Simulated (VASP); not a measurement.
A run of VASP 6.6.1 is set up as follows.

File INCAR:

```
SYSTEM = CeO
ALGO = Normal ; EDIFF = 1E-7
ENCUT = 520 ; GGA = CA
ISIF = 2 ; ISMEAR = 0
ISPIN = 2 ; LASPH = .True.
LCHARG = .False. ; LDAU = .True.
LDAUJ = 0 0 ; LDAUL = 3 -1
LDAUPRINT = 1 ; LDAUTYPE = 2
LDAUU = 5 0 ; LMAXMIX = 6
LORBIT = 11 ; LREAL = .False.
LWAVE = .False. ; MAGMOM = 1 0
NELM = 150 ; PREC = Accurate
SIGMA = 0.05
```

File KPOINTS:

```
k-points
0
Gamma
  9 9 9
  0 0 0
```

POSCAR

```
CeO
1.0
    1.2318552300      0.7112119500      3.9303922000
   -1.2318552300      0.7112119500      3.9303922000
    0.0000000000     -1.4224239000      3.9303922000
Ce O
1 1
Direct
    0.5000000000      0.5000000000      0.5000000000
    0.0000000000      0.0000000000      0.0000000000
```

Potentials or basis: VASP PAW LDA potentials, release 64 (Ce, O).

Command:

```sh
$ cat potpaw_LDA.64/Ce/POTCAR potpaw_LDA.64/O/POTCAR > POTCAR
$ mpirun -np 1 vasp_std > vasp.out
```

Task: What does it give for the net moment?

Result: 0.00 μB per cell.

Task: What does it give for the pressure?

Result: 143.9 GPa.

Task: Estimate the band gap on the k mesh.

Result: None (metal or under the smearing width).

Eigenvalues of the final occupation matrices:
```tsv
site	spin	trace	eigenvalues
site 1 f	1	0.73	0.04 0.04 0.04 0.08 0.09 0.09 0.36
site 1 f	2	0.73	0.04 0.04 0.04 0.08 0.09 0.09 0.36
```

Caveat: the magnetic or orbital state may not be the lowest; the pressure on the cell as given is tens of GPa; spin-orbit coupling is left out, which moves the levels of the heavy elements. The state reached can hang on the start; a lower one may exist.

Cost: the LDA+U single point behind this (2 atoms in its input) took 2.9 min (wall time) on one MPI rank of Intel Xeon Platinum 8488C (Sapphire Rapids). The host was shared with other jobs, which can slow a run.
